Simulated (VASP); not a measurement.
## VASP 6.6.1 run: BaF2

INCAR

```
LWAVE = .FALSE.
NBANDS = 19
PREC = Accurate
EDIFF = 1E-7
NELM = 70
NSW = 0
ISIF = 2
LCHARG = .FALSE.
ALGO = Damped
LASPH = .TRUE.
ISMEAR = -1
ENCUT = 520
TIME = 4
IBRION = -1
GGA = PE
LREAL = .FALSE.
SIGMA = 0.02
```

KPOINTS

```
KPOINTS created by Atomic Simulation Environment
0
Gamma
8 8 8
0 0 0
```

POSCAR

```
Ba F
 1.0000000000000000
     0.0000000000000000    2.9732772210000000    2.9732772210000000
     2.9732772210000000    0.0000000000000000    2.9732772210000000
     2.9732772210000000    2.9732772210000000    0.0000000000000000
 Ba  F
   1   2
Cartesian
  0.0000000000000000  0.0000000000000000  0.0000000000000000
  1.4866386105000000  1.4866386105000000  1.4866386105000000
  4.4599158315000000  4.4599158315000000  4.4599158315000000
```

The recommended PBE PAW datasets give the neutral cell 24 valence electrons.

Command

```
mpirun -np 1 vasp_std
```

OSZICAR

```
N       E                     dE             d eps       ncg     rms           ort
DAV:   1     0.244165873434E+03    0.24417E+03   -0.13250E+04   551   0.126E+03
DAV:   2     0.108130195009E+02   -0.23335E+03   -0.22182E+03   551   0.345E+02
DAV:   3    -0.156097174502E+02   -0.26423E+02   -0.25975E+02   551   0.116E+02
DAV:   4    -0.181244164938E+02   -0.25147E+01   -0.24804E+01   551   0.370E+01
DAV:   5    -0.184581698676E+02   -0.33375E+00   -0.32951E+00   551   0.123E+01
SDA:   6    -0.135625027301E+02    0.48957E+01   -0.65048E+02   551   0.163E+02   0.000E+00
DMP:   7     0.367793496975E+03    0.38136E+03   -0.57444E+04   551   0.140E+04  -0.194E+03
DMP:   8     0.604346592074E+03    0.23655E+03   -0.45667E+04   551   0.111E+04  -0.193E+03
DMP:   9     0.873625263737E+03    0.26928E+03   -0.75118E+04   551   0.184E+04  -0.234E+03
DMP:  10     0.854525070360E+03   -0.19100E+02   -0.84639E+04   551   0.207E+04  -0.292E+03
...
DMP:  62     0.341717236694E+03    0.29124E+02   -0.98935E+03   551   0.235E+03  -0.721E+02
DMP:  63     0.307363379903E+03   -0.34354E+02   -0.72180E+03   551   0.171E+03  -0.576E+02
DMP:  64     0.340393350055E+03    0.33030E+02   -0.96619E+03   551   0.229E+03  -0.703E+02
DMP:  65     0.292673704232E+03   -0.47720E+02   -0.65357E+03   551   0.154E+03  -0.567E+02
DMP:  66     0.344169242570E+03    0.51496E+02   -0.87921E+03   551   0.208E+03  -0.708E+02
DMP:  67     0.275935587428E+03   -0.68234E+02   -0.42316E+03   551   0.100E+03  -0.336E+02
DMP:  68     0.341791520869E+03    0.65856E+02   -0.96240E+03   551   0.228E+03  -0.723E+02
DMP:  69     0.272205684379E+03   -0.69586E+02   -0.31570E+03   551   0.787E+02  -0.122E+01
DMP:  70     0.333824127065E+03    0.61618E+02   -0.96551E+03   551   0.230E+03  -0.653E+02
   1 F= 0.33382413E+03 E0= 0.33382475E+03  d E =-.124045E-02
```

Standard output (part)

```
POSCAR found type information on POSCAR BaF
 POSCAR found :  2 types and       3 ions
 LDA part: xc-table for (Slater+PW92), standard interpolation
 POSCAR, INCAR and KPOINTS ok, starting setup
 WAVECAR not read
 entering main loop
 final diagonalization occupied
|     The electronic self-consistency was not achieved in the given           |
|     number of steps (NELM). The forces and other quantities evaluated       |
|     might not be reliable so examine the results carefully. If you find     |
|     spurious results, we suggest increasing NELM, if you were close to      |
|     convergence or switching to a different ALGO or adjusting the           |
|     density mixing parameters otherwise.                                    |
```

It didn't converge.

The fault: damping step far too long.

The run took about 54 s on one core of a shared host (Intel Xeon Platinum 8488C) and held 0.21 GiB at most.
